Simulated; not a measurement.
# Structure search for Dy2H

Computed with DFT PBE, scalar-relativistic, plane waves, PAW, and for the lanthanide a 4f-in-core norm-conserving potential. All cells share a 630 eV cutoff and Γ-centred k meshes spaced at most about 0.3 Å⁻¹ (about 0.25 or finer for metals, 2π included). No spin polarisation.

Energies over the elements count from the elements' standard structures at the same level (H₂ as a molecule), with no fitted energy shifts.

All energies are static (0 K, no zero-point motion). Only the structures computed here compete, so a lower one can exist. With hydrogen, zero-point motion can shift formation energies by some tens of meV/atom.

Invented guesses were relaxed alike, and ends that match in structure were merged. ΔE counts from the first row. Coordination counts H atoms around Dy (those within 1.25 times the shortest such distance or 1.15 times the sum of covalent radii; a slash parts the counts of unlike sites). The ends were matched against large subsets of the Crystallography Open Database and the Materials Project, so a missing match doesn't prove that a structure is unreported.

| # | reached from | type and space group | atoms | Å³/atom | coordination | ΔE (meV/atom) | gap on mesh (eV) | in databases |
| --- | --- | --- | --- | --- | --- | --- | --- | --- |
| 1 | random cell | P-4m2 (No. 115) | 3 | 22.7 | Dy 2 | 0 | 0.00 | no match |
| 2 | random cell | P6_3/mmc (No. 194) | 6 | 22.2 | Dy 2/3 | 15 | 0.00 | no match |
| 3 | VCl2 type (P-3m1) | anti-cadmium iodide, P-3m1 (No. 164) | 3 | 21.0 | Dy 3 | 30 | 0.00 | no match |
| 4 | Zr2N type (P4_2/mnm) | anti-rutile, P4_2/mnm (No. 136) | 6 | 21.2 | Dy 3 | 76 | 0.00 | no match |

The lowest: Space group P-4m2 (No. 115), tetragonal, a = 3.616 Å, c = 5.217 Å. Dy has 2 H at 2.18 Å and 12 Dy at 3.54–3.77 Å; H is surrounded by 4 Dy at 2.18 Å. Its energy over the elements is −0.26 eV/atom. It lies below the elements, which doesn't yet make it stable against other compounds or structures. An observed structure of this formula, if there is one, may be missing.

```xyz
3
Lattice="3.6159 0.0000 0.0000 0.0000 3.6159 0.0000 0.0000 0.0000 5.2173" Properties=species:S:1:pos:R:3 pbc="T T T"
Dy    0.0000    1.8080    3.9910
Dy    1.8080    0.0000    1.2263
H     0.0000    0.0000    0.0000
```

The second: Space group P6_3/mmc (No. 194), hexagonal, a = 3.721 Å, c = 11.082 Å. Around Dy on a site of symmetry -3m lie 2 H at 2.77 Å, 6 Dy at 3.51 Å and 6 Dy at 3.72 Å; Dy on a site of symmetry -6m2 is surrounded by 3 H at 2.15 Å, 6 Dy at 3.51 Å and 6 Dy at 3.72 Å; around H lie 3 Dy at 2.15 Å and 2 Dy at 2.77 Å. Counting H atoms around Dy, the first has Dy 2 and the second has Dy 2/3. Cells relaxed within their symmetry can be saddle points. Some types were kept out of the candidates beforehand, so the set may lack a known form.

The lanthanide is trivalent by construction, without f bands, f moments or other valences. The reference runs of the other elements, and any phases without the lanthanide, used 420 eV, which shifts energies against them by under 10 meV/atom. The lanthanide's reference is the lowest of its hcp, dhcp and fcc cells.
